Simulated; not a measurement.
**What a trial cell of Al3As relaxes into**

All numbers below come from DFT r2SCAN, scalar-relativistic, plane waves, PAW. Cutoff 500 eV, Γ-centred k mesh, Gaussian smearing, no spin polarisation in the final step.

Al3As was placed on the anti-BiF3 (D0_3) structure type (Fm-3m, No. 225), with As in place of Bi, Al in place of F, at a guessed volume.

```xyz
4
Lattice="0.0000 3.3515 3.3515 3.3515 0.0000 3.3515 3.3515 3.3515 0.0000" Properties=species:S:1:pos:R:3 pbc="T T T"
Al    3.3515    3.3515    3.3515
Al    1.6757    1.6757    1.6757
Al    5.0272    5.0272    5.0272
As    0.0000    0.0000    0.0000
```

Cell and atoms relax at zero pressure; the relaxation can't lower the symmetry of the start. After a coarse first stage the cell is made exact in the group found at 0.06 Å.

Formation energies are uncorrected and refer to the elements' standard structures at the same level.

**Question.** Which crystal results?

**Answer.** It keeps Fm-3m (No. 225). The result has the BiF3 (D0_3) structure. Conventional cell: a = 6.497 Å. Around Al on Wyckoff site b (1 atom of the primitive cell) lie 8 Al at 2.81 Å and 6 As at 3.25 Å; around Al on Wyckoff site c (2 atoms of the primitive cell) lie 4 Al at 2.81 Å, 4 As at 2.81 Å and 6 Al at 3.25 Å; around As lie 8 Al at 2.81 Å and 6 Al at 3.25 Å.

```xyz
4
Lattice="0.0000 3.2483 3.2483 3.2483 0.0000 3.2483 3.2483 3.2483 0.0000" Properties=species:S:1:pos:R:3 pbc="T T T"
Al    3.2483    3.2483    3.2483
Al    1.6242    1.6242    1.6242
Al    4.8725    4.8725    4.8725
As    0.0000    0.0000    0.0000
```

**Question.** What are its volume, energy, density and gap?

**Answer.** The volume per atom is 17.14 Å³ and the density is 3.78 g/cm³. The energy over the elements is 0.27 eV/atom and the gap on the 12×12×12 mesh is 0 eV (a metal).

The final run used a 12×12×12 mesh on its 4-atom cell and 0.10 eV smearing. For metals, differences of a few meV/atom aren't resolved. A structure relaxed within its symmetry needn't be a true minimum. The steps took about 60 core-seconds in all.

Cost: 3 runs of about 1 core-minutes in all, on Intel Xeon Platinum 8488C (Sapphire Rapids) (shared hosts).